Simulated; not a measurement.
Method: DFT PBE, scalar-relativistic, plane waves, PAW. Settings: cutoff 420 eV, Γ-centred meshes spaced at most about 0.3 Å⁻¹, and about 0.25 Å⁻¹ or finer for metals (2π included), Gaussian smearing. No spin polarisation.

Temperature and zero-point effects are left out.

Question: Order these relaxed structures of Hf₃Ta₂F by energy, lowest first, with the energy over the lowest of them.
1. Space group P-3m1 (No. 164), trigonal, a = 3.129 Å, c = 13.164 Å. Around Hf on a site of symmetry 3m lie 3 F at 2.51 Å, 3 Ta at 2.99 Å and 6 Hf at 3.13 Å; around Hf on a site of symmetry -3m lie 6 Ta at 3.05 Å and 6 Hf at 3.13 Å; Ta has 6 Hf at 2.99–3.05 Å and 6 Ta at 3.13 Å; around F lie 6 Hf at 2.51 Å and 6 F at 3.13 Å.
2. Space group P4/mmm (No. 123), tetragonal, a = 2.996 Å, c = 12.621 Å. Hf on a site of symmetry 4mm is surrounded by 4 F at 2.84 Å, 4 Ta at 2.99 Å, 4 Hf at 3.00 Å and 1 Hf at 3.79 Å; Hf on a site of symmetry 4/mmm is surrounded by 4 Hf at 3.00 Å and 8 Ta at 3.13 Å; Ta is surrounded by 8 Hf at 2.99–3.13 Å and 4 Ta at 3.00 Å; around F lie 8 Hf at 2.84 Å and 4 F at 3.00 Å.

Answer: 1 (0 meV/atom), 2 (49 meV/atom). Counting Hf or Ta atoms around F (for each partner element, those within 1.25 times its shortest distance or 1.15 times the sum of covalent radii, where it is the nearest in units of that sum or under 1.3; the shortest distance is added where it exceeds 1.18 times the sum of covalent radii): cell 1 has F 6; cell 2 has F 8 from 2.8 Å. Both come from invented guesses.

These runs have no spin–orbit coupling, which can matter for Hf and Ta. A magnetic state wasn't ruled out in cells without spin, among them P-3m1, P4/mmm. Cells relaxed within their symmetry can be saddle points. Some types were kept out of the candidates beforehand, so the set may lack a known form.
